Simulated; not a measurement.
The elements of this relaxed trial sheet are hidden behind letters. Only a and b repeat, and vacuum parts the sheet from its images along c.

```
lattice vectors (Å)
   3.1921    0.0000    0.0000
  -1.5961    2.7645    0.0000
   0.0000    0.0000   33.3901
fractional positions
X 0.0000 0.0000 0.2404
X 0.0000 0.0000 0.3286
Z 0.6667 0.3333 0.2379
Z 0.3333 0.6667 0.3311
```

The calculation used an electronic-structure code, DFT PBE, scalar-relativistic, plane waves, PAW. Settings of the last relaxation (4-atom cell): 420 eV, 18×18×1 k points, Gaussian smearing of 0.10 eV, collinear spin.

```
Layer group                                : p-3m1 (No. 72)
In-plane cell                              : a = 3.192 Å, b = 3.192 Å, γ = 120.0°
Area per atom                              : 2.21 Å²
Thickness between the outermost nuclei     : 3.11 Å
Formation energy                           : −0.34 eV/atom
Gap on the 18×18×1 mesh of the 4-atom cell : 0 eV (a metal)
Net moment per atom                        : 0.04 μB
```

Energies are uncorrected and count from the elements' standard states at the same level.

Q: X is a d-block element of period 4 and Z is a p-block element of period 2. Which elements are they?

A: X = Cu, Z = O, so the formula is CuO. Cu at height 0.08 Å has 3 O at 1.84 Å; O at height 0.00 Å has 3 Cu at 1.84 Å. Other elements may fit the hints; this set was computed.

In such compounds of Cu a zero gap at this level may well be an artefact, since no Hubbard U is applied. Symmetry constrained the relaxation, so the result can be a saddle point.

Wall times with 4 atoms in the input, where recorded: PBE single point, 7.9 s; PBE cell relaxation (2 runs), 66 s to 1.9 min each. They ran on one thread of AMD EPYC 9R45 (Zen 5). Launch command: `dft run input.yaml --threads 1 --pin off --max-ram 2560MiB --backend cpu --events-out ev --progress --plain --runs-dir out`. Each time covers all that its run computed. The hosts were shared, and the program was a development build.
